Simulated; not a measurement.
Below is a relaxed structure of Be₂Cd₄Te. The cell was found from a structure generator's guess, not taken from experiment.

All numbers below come from DFT PBE, scalar-relativistic, plane waves, PAW. Cutoff 420 eV, Γ-centred mesh, Gaussian smearing, no spin polarisation.

```cif
data_structure
_symmetry_space_group_name_H-M 'P 1'
_symmetry_Int_Tables_number 1
_cell_length_a 6.1630
_cell_length_b 6.1630
_cell_length_c 6.1630
_cell_angle_alpha 106.004
_cell_angle_beta 106.004
_cell_angle_gamma 116.654
_cell_volume 178.05
loop_
_atom_site_label
_atom_site_type_symbol
_atom_site_fract_x
_atom_site_fract_y
_atom_site_fract_z
_atom_site_occupancy
Be1 Be 0.84918 0.84918 0.00000 1
Be2 Be 0.15082 0.15082 0.00000 1
Cd1 Cd 0.00000 0.68121 0.68121 1
Cd2 Cd 0.00000 0.31879 0.31879 1
Cd3 Cd 0.68121 0.00000 0.68121 1
Cd4 Cd 0.31879 0.00000 0.31879 1
Te1 Te 0.50000 0.50000 0.00000 1
```

The zero of energy is the elements' standard structures at the same level; no fitted shifts are applied.

Q: Find its symmetry and describe it.

A: I4/mmm (No. 139). Conventional cell: a = 7.418 Å, c = 6.472 Å. Be has 1 Be at 1.95 Å, 1 Te at 2.26 Å and 4 Cd at 2.56 Å; Cd is surrounded by 2 Be at 2.56 Å and 1 Cd at 2.69 Å; Te has 2 Be at 2.26 Å.

Q: What is its formation energy per atom?

A: +0.30 eV/atom. A positive value: parting into the elements would lower its energy.

Q: Is it a metal?

A: There is no gap on the 6×6×6 mesh, but valence and conduction bands overlap by only 0.30 eV, so at this level it is a semimetal.

The last run used a 6×6×6 mesh for its 7-atom cell and Gaussian smearing of 0.10 eV. These runs have no spin–orbit coupling, which can matter for Te. The zero gap may come from the functional, which often closes small gaps, or the cell may be a true semimetal. The reference form of Te is held partly by dispersion forces, which this level lacks. Symmetry constrained the relaxation, so the result can be a saddle point. Another cell of the same search, in P-1, lies 114 meV/atom lower, so this cell isn't the stable form at this level.

Time and hardware: 3 of the runs behind this (PBE cell relaxation; inputs of 7 atoms) took 80 s to 5.9 min of wall time each, on 1 to 4 threads of Intel Xeon at 2.7 GHz. Launch command of the longest: `dft run input.yaml --threads 4 --pin off --max-ram 10240MiB --backend cpu --events-out ev --progress --plain --runs-dir out`. The hosts were shared with other jobs. The program was a development build.
